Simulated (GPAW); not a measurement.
The system is AlCl.

```
Al Cl
1.0
     0.00000    2.84863    2.84863
     2.84863    0.00000    2.84863
     2.84863    2.84863    0.00000
Al Cl
1 1
Direct
  0.50000 0.50000 0.50000
  0.00000 0.00000 0.00000
```

The cell was built by a generator and needn't be a form met in nature.

Base run:

| Property | Result |
| --- | --- |
| Program | GPAW 26.7.0 |
| Functional | LDA |
| Potentials or basis | the program's PAW data sets (release 1.2.1) made for this functional |
| Cutoff | 500 eV |
| Basis | pw |
| k mesh | 7 × 7 × 7 |
| Occupations | fermi-dirac, width 0.001 eV |
| Spin | no spin polarisation |

Its results: band gap on the k mesh 0.82 eV, direct; electronic dielectric tensor (diagonal) 2874.64.

Task: The run is repeated on the same cell with these changes: functional from LDA to RPBE. What comes out?

Result: Band gap on the k mesh 0.93 eV, direct; electronic dielectric tensor (diagonal) 81.03.

Caveats: the long-wavelength limit can be off by a per cent or two.

A k mesh can miss the band edges.

Of two timed runs behind this (inputs of 2 atoms), the shorter took 3.1 min of wall time and the longer 3.3 min, on one thread of Arm Neoverse V1. The hosts were shared with other jobs.
